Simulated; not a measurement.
# Kick test of a cell of Zr₂TiO₆

The cell was found from a structure generator's guess, not taken from experiment.

Level of theory: DFT PBE, scalar-relativistic, plane waves, PAW. Plane waves to 420 eV, a k mesh through Γ of 4×4×4 on the computed 9-atom cell and Gaussian smearing (0.02 eV); no spin polarisation.

The cell below (9 atoms, space group C2 (No. 5)) is relaxed within its symmetry.

```xyz
9
Lattice="5.1750 -3.0778 0.2791 5.1750 3.0778 0.2791 -0.3835 0.0000 6.6566" Properties=species:S:1:pos:R:3 pbc="T T T"
Zr    2.4704    1.5371    2.3236
Zr    7.4961    1.5371    4.8912
Ti    5.1750    0.0031    0.2791
O     6.1881   -1.0387    1.3766
O     7.9860   -0.0052    3.7786
O     5.8965    1.0442    5.9300
O     3.7784   -1.0387    5.8382
O     1.9804   -0.0052    3.4362
O     4.0699    1.0442    1.2849
```

For the test it was strained at random (σ = 1.5 % a component), the atoms were moved at random (σ = 0.05 Å), and all was relaxed again on a coarse 4×4×2 mesh (in the run’s order of axes) with 0.10 eV smearing, with no symmetry imposed.

**Question.** Is the structure stable against such a distortion?

**Answer.** It returns, within 1 meV/atom of the unmoved cell on that mesh and with the same symmetry when read at 0.1 Å (P1 at 0.01 Å, so small strains and shifts remain). So it is stable against the distortions that fit this cell and that this random move excites. Modes that don't fit the cell aren't tested.

Wall times with 9 atoms in the input, where recorded: PBE single point, 2.5 s; PBE cell relaxation (2 runs), 11 to 27 s each. They ran on 4 threads of Arm Neoverse V2. Launch command: `dft run input.yaml --threads 4 --pin off --max-ram 8192MiB --backend cpu --events-out ev --progress --plain --runs-dir out`. Each time covers all that its run computed. The hosts were shared with other jobs. The program was a development build.
